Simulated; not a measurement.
All numbers below come from DFT PBE, scalar-relativistic, plane waves, PAW. Settings: cutoff 420 eV, Γ-centred meshes spaced at most about 0.3 Å⁻¹, and about 0.25 Å⁻¹ or finer for metals (2π included), Gaussian smearing. No spin polarisation.

Each guess is relaxed in cell and atoms at zero pressure, on a coarse mesh first where it starts far from rest and then on a converged one. The steps can't lower the symmetry of the start, but it can rise. Energies are static (0 K, no zero-point motion).

Two unrelaxed guesses for Ga2SnSe2:

A.

Space group I4/mmm (No. 139). a = 4.372 Å, b = 4.372 Å, c = 10.546 Å, α = 90.00°, β = 90.00°, γ = 90.00°
| atom | site | symmetry | x | y | z |
| --- | --- | --- | --- | --- | --- |
| Ga | 4d | -4m2 | 0.0000 | 0.5000 | 0.2500 |
| Sn | 2a | 4/mmm | 0.0000 | 0.0000 | 0.0000 |
| Se | 4e | 4mm | 0.0000 | 0.0000 | 0.3715 |

B.

Space group P-3m1 (No. 164). a = 4.071 Å, b = 4.071 Å, c = 8.141 Å, α = 90.00°, β = 90.00°, γ = 120.00°
```
atom  site  symmetry       x       y       z
  Ga    2d       3m. 0.3333  0.6667  0.0330
  Sn    1a      -3m. 0.0000  0.0000  0.0000
  Se    2c       3m. 0.0000  0.0000  0.7355
```

Question: Do they relax into the same structure? If not, which is lower?

Answer: No. B ends lower, by 168 meV/atom. A: I4/mmm at 20.2 Å³/atom → I4/mmm at 23.7 Å³/atom; B: P-3m1 at 23.4 Å³/atom → P-3m1 at 27.1 Å³/atom. Counting Se atoms around Ga and Sn (those within 1.25 times the shortest such distance or 1.15 times the sum of covalent radii, 1.27 where that leaves under three; the shortest distance is added where it exceeds 1.18 times the sum of covalent radii), the end of A has Ga 4 from 3.0 Å, Sn 8 from 3.2 Å and the end of B has Ga 3, Sn 2 from 3.5 Å. End of A. Conventional cell: a = 3.896 Å, c = 15.636 Å. Ga is surrounded by 4 Ga at 2.75 Å and 4 Se at 3.03 Å; around Sn lie 8 Se at 3.18 Å; Se is surrounded by 4 Ga at 3.03 Å, 1 Se at 3.16 Å, 4 Sn at 3.18 Å and 4 Se at 3.90 Å. End of B. Conventional cell: a = 3.758 Å, c = 11.073 Å. Ga has 3 Se at 2.53 Å and 3 Sn at 3.13 Å; Sn has 6 Ga at 3.13 Å, 2 Se at 3.54 Å and 6 Sn at 3.76 Å; around Se lie 3 Ga at 2.53 Å and 1 Sn at 3.54 Å.

Ends held by symmetry can be saddle points. Neither end is the lowest form computed: that has space group P-3m1 (No. 164) and lies 21 meV/atom below the better end. Weakly bound directions are ill-defined at this level, which has no dispersion term (P-3m1), and this can change margins and order among such cells. Some structure types and database cells were kept out of the candidates from the start, so a known form may be missing.
